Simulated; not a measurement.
# B2SbP (ordering on zincblende): the band gap by level of theory

All numbers come from an electronic-structure code. Simulation only: non-magnetic, and no claim that this is the phase found in nature.

B2SbP as one 8-atom ordering (R3m) on the zincblende lattice, relaxed with r2SCAN. P is surrounded by 4 B at 1.93–2.10 Å; P is surrounded by 4 B at 1.96–2.09 Å; Sb is surrounded by 4 B at 2.17–2.29 Å; Sb is surrounded by 4 B at 2.18–2.24 Å; B is surrounded by 4 P at 1.96–2.10 Å; B is surrounded by 3 P at 2.09 Å and 1 Sb at 2.29 Å; B is surrounded by 4 Sb at 2.17–2.24 Å; B is surrounded by 1 P at 1.93 Å and 3 Sb at 2.18 Å.

Space group R3m:H (No. 160). a = 3.474 Å, b = 3.474 Å, c = 34.073 Å, α = 90.00°, β = 90.00°, γ = 120.00°

| atom | site | symmetry | x | y | z |
| --- | --- | --- | --- | --- | --- |
| P | 3a | 3m | 0.0000 | 0.0000 | 0.0025 |
| P | 3a | 3m | 0.6667 | 0.3333 | 0.0785 |
| Sb | 3a | 3m | 0.3333 | 0.6667 | 0.1636 |
| Sb | 3a | 3m | 0.0000 | 0.0000 | 0.2541 |
| B | 3a | 3m | 0.6667 | 0.3333 | 0.0209 |
| B | 3a | 3m | 0.3333 | 0.6667 | 0.0963 |
| B | 3a | 3m | 0.0000 | 0.0000 | 0.1882 |
| B | 3a | 3m | 0.6667 | 0.3333 | 0.2792 |

On this one geometry the levels give:
```
  level  k mesh  gap (eV)      kind                        edges  least direct gap (eV)       rough cost
PBE+SOC   8×8×8      0.25  indirect  Γ → (0.185, -0.242, -0.242)                   0.96   3 core-minutes
 r2SCAN   8×8×8      0.43  indirect  Γ → (0.185, -0.242, -0.242)                   1.19  60 core-seconds
  HSE06   6×6×6      0.88  indirect  Γ → (0.185, -0.242, -0.242)                   1.73  21 core-minutes
   PBE0   6×6×6      1.54  indirect  Γ → (0.185, -0.242, -0.242)                   2.39  21 core-minutes
```
PBE+SOC: smearing of 0.02 eV; the others have fixed occupations.
Wave cutoffs: 420 eV, 500 eV (r2SCAN).
Points off the special ones are mesh points or PBE's searched band edges, reused at the other levels. PBE's own run along the path (0.37 eV) came before the search for the edges and missed one, so it isn't listed.
Costs come from shared machines and give only the order. The runs had 4 threads of Arm Neoverse V2 (shared host).

With HSE06 the valence top lies at Γ and the conduction bottom at k = (0.185, -0.242, -0.242), 0.88 eV higher; the smallest vertical gap, at Γ, is 1.73 eV.

All these functionals give a gap of the same kind, indirect.

Only the levels marked +SOC include spin-orbit coupling.

Coordinates of k points refer to the reciprocal vectors of the primitive cell of the runs.
